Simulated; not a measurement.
## Rb2TiBr6, a known structure type with other elements, at an estimated volume

```
CELL_PARAMETERS angstrom
0.00000 5.06504 5.06504
5.06504 0.00000 5.06504
5.06504 5.06504 0.00000
ATOMIC_POSITIONS crystal
Ti 0.00000 0.00000 0.00000
Rb 0.25000 0.25000 0.25000
Rb 0.75000 0.75000 0.75000
Br 0.75000 0.25000 0.25000
Br 0.25000 0.75000 0.25000
Br 0.25000 0.75000 0.75000
Br 0.75000 0.25000 0.75000
Br 0.25000 0.25000 0.75000
Br 0.75000 0.75000 0.25000
```

Method: r2SCAN, collinear spin; PAW, plane waves to 500 eV, 4×4×4 Γ-centred mesh, fermi-dirac occupations (width 0.1 eV), atoms fixed.

The state carries no moments; the state need not be the lowest.

- Contacts: Ti–Br at 2.53 Å: least valence density 0.41 e/Å³ and ELF 0.32 there. Rb–Br at 3.58 Å: least valence density 0.05 e/Å³ and ELF 0.03 there, a closed-shell (ionic or weak) contact. Both are smooth PAW fields, read partly inside the augmentation spheres.
- Stress: The pressure is 1.6 GPa (compression positive), so with the atoms held at these fractions the cell would first expand.
- Formation energy: -1.68 eV an atom against the elements' usual phases (free molecules for gases, crystals otherwise, with no correction for O₂ or N₂), so it is bound against them; other compounds may still compete. Relaxing would lower it.
- Electronic structure: The gap is 1.54 eV, indirect or between spins (the least direct gap found is 1.56 eV).
- Forces: The largest is on Br6 (and as large on other atoms): 0.49 eV/Å, components (0.49, 0.00, 0.00). It makes 0° with the line to a nearest neighbour, Ti1 at 2.53 Å, pointing towards it.

Origin: a known structure type with other elements, at an estimated volume, so it need not be a known compound.

The run behind this (9 atoms in its input) took 90 s of wall time on 2 threads (processor not recorded). The program was a development build.
